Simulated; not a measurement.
# ScAl$_{2}$N$_{3}$ (Cmc2_1) at 2 levels of theory

One geometry, relaxed with PBE; plane waves with PAW potentials, scalar-relativistic. No spin polarisation. Gaps are the least over mesh and band path; pressure is positive in compression.

```
Sc Al N
1.0
     4.93806   -2.83976    0.00000
     4.93806    2.83976    0.00000
     0.00000    0.00000    5.02297
Sc Al N
2 4 6
Cartesian
  4.9381 -1.0093 2.6189
  4.9381 1.0093 0.1074
  1.6909 0.9343 0.0256
  8.1852 -0.9343 2.5370
  8.1852 0.9343 0.0256
  1.6909 -0.9343 2.5370
  1.7870 0.8608 3.1476
  8.0892 -0.8608 0.6361
  4.9381 -1.0844 0.4529
  4.9381 1.0844 2.9644
  8.0892 0.8608 3.1476
  1.7870 -0.8608 0.6361
```

| level | cutoff (eV) | k mesh | gap (eV) | pressure (GPa) |
| --- | --- | --- | --- | --- |
| PBE | 420 | 6×6×6 | 2.99 | 0.0 |

Problem. What comes out on the same cell with r2SCAN?

Solution.
| level | cutoff (eV) | k mesh | gap (eV) | pressure (GPa) |
| --- | --- | --- | --- | --- |
| r2SCAN | 500 | 6×6×6 | 3.42 | -3.5 |

The cell was found from a proposed guess, not taken from experiment.

Wall-clock times with 12 atoms in the input, where recorded: PBE cell relaxation (2 runs), 24 to 66 s each; PBE single point, 98 s; r2SCAN single point, 2.5 min. They ran on one thread of Intel Xeon 6975P-C (Granite Rapids). This isn't a like-for-like benchmark. The hosts were shared, and the program was a development build.
